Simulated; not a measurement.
Computed with DFT PBE, scalar-relativistic, plane waves, PAW. All cells share a 420 eV cutoff and Γ-centred k meshes spaced at most about 0.3 Å⁻¹ (about 0.25 or finer for metals, 2π included). No spin polarisation.

Temperature and zero-point effects are left out.

Two forms of Al₂RuN₃ were relaxed alike.

A.

```
CELL_PARAMETERS angstrom
2.78590 0.00000 0.00000
0.00000 2.78590 0.00000
0.00000 0.00000 9.39750
ATOMIC_POSITIONS crystal
Al 0.00000 0.50000 0.60787
Al 0.50000 0.00000 0.39213
Ru 0.00000 0.00000 0.00000
N 0.50000 0.50000 0.00000
N 0.00000 0.50000 0.38496
N 0.50000 0.00000 0.61504
```

B.

```
CELL_PARAMETERS angstrom
3.13738 0.00000 0.00000
1.52379 5.30862 0.00000
1.52107 0.59705 8.81382
ATOMIC_POSITIONS crystal
Al 0.15124 0.47381 0.40487
Al 0.59266 0.18291 0.84439
Al 0.52171 0.89460 0.24299
Al 0.41941 0.72025 0.67425
Ru 0.79053 0.07265 0.54433
Ru 0.20936 0.76245 0.99949
N 0.49873 0.52929 0.85768
N 0.58369 0.49356 0.52154
N 0.11831 0.70335 0.23485
N 0.19873 0.05103 0.75522
N 0.57760 0.99167 0.03093
N 0.33804 0.12444 0.38945
```

Question: Which would you expect to be lower, and how large is the difference?

Answer: They are level within the accuracy (6 meV/atom apart, with B the lower in these runs). A has space group P-4m2 (No. 115), 12.2 Å³/atom and no gap on its mesh; B has space group P1 (No. 1), 12.2 Å³/atom and no gap. Counting N atoms around Al and Ru (those within 1.25 times the shortest such distance or 1.15 times the sum of covalent radii, 1.27 where that leaves under three; a plus sign parts nearer from farther groups; a slash parts the counts of unlike sites), A has Al 5, Ru 4 and B has Al 3/4, Ru 4/3+2. In A, around Al lie 4 N at 1.97 Å and 1 N at 2.09 Å; Ru is surrounded by 4 N at 1.97 Å; N on a site of symmetry -4m2 is surrounded by 4 Ru at 1.97 Å; 1 more site not described. In B, around Al on its first site lie 4 N at 1.87–1.89 Å and 2 Ru at 2.84–2.88 Å; Ru on its first site is surrounded by 2 N at 2.08–2.09 Å, 1 N at 2.23 Å, 2 N at 2.43 Å and 5 Al at 2.61–2.88 Å; around N on its first site lie 1 Ru at 1.85 Å and 2 Al at 1.87 Å; 9 more sites not described. Origin: A, invented; B, invented, then shaken at random and relaxed again.

For metals, differences of a few meV/atom aren't resolved. Weakly bound directions are ill-defined at this level, which has no dispersion term (P-4m2), and this can change margins and order among such cells. Cells relaxed within their symmetry can be saddle points.
